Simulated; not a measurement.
## rocksalt-structured ScAs

Method: PBE, scalar-relativistic; no spin polarisation; PAW, 420 eV, Γ-centred 8×8×8 mesh, 0.05 eV Gaussian smearing; PAW files: the program's generated set soft_2.

```
CELL_PARAMETERS angstrom
0.00000 2.74183 2.74183
2.74183 0.00000 2.74183
5.48366 5.48366 0.00000
ATOMIC_POSITIONS crystal
Sc 0.50000 0.50000 0.25000
As 0.00000 0.00000 0.00000
Sc 0.50000 0.50000 0.75000
As 0.00000 0.00000 0.50000
```

The compound is reported in the structure type of the start.

The cell above (space group Fm-3m at a tolerance of 0.05 Å) comes from a relaxation within its symmetry on a finer mesh. All atoms were then moved at random (spread 0.05 Å) and the cell was relaxed without symmetry.

Problem. What does it relax into?

Solution. It returns: the energy ends within 0.1 meV/atom of the undisturbed cell and space group Fm-3m is found again (tolerance 0.05 Å). The test covers only distortions that fit this cell.

The k-mesh is coarse, so small energy differences aren't converged.

Wall-clock times with 4 atoms in the input, where recorded: PBE single point, 3.4 s; PBE cell relaxation, 1.9 min. They ran on 2 threads of Arm Neoverse V2. Each time covers all that its run computed. The hosts were shared with other jobs. The program was a development build.
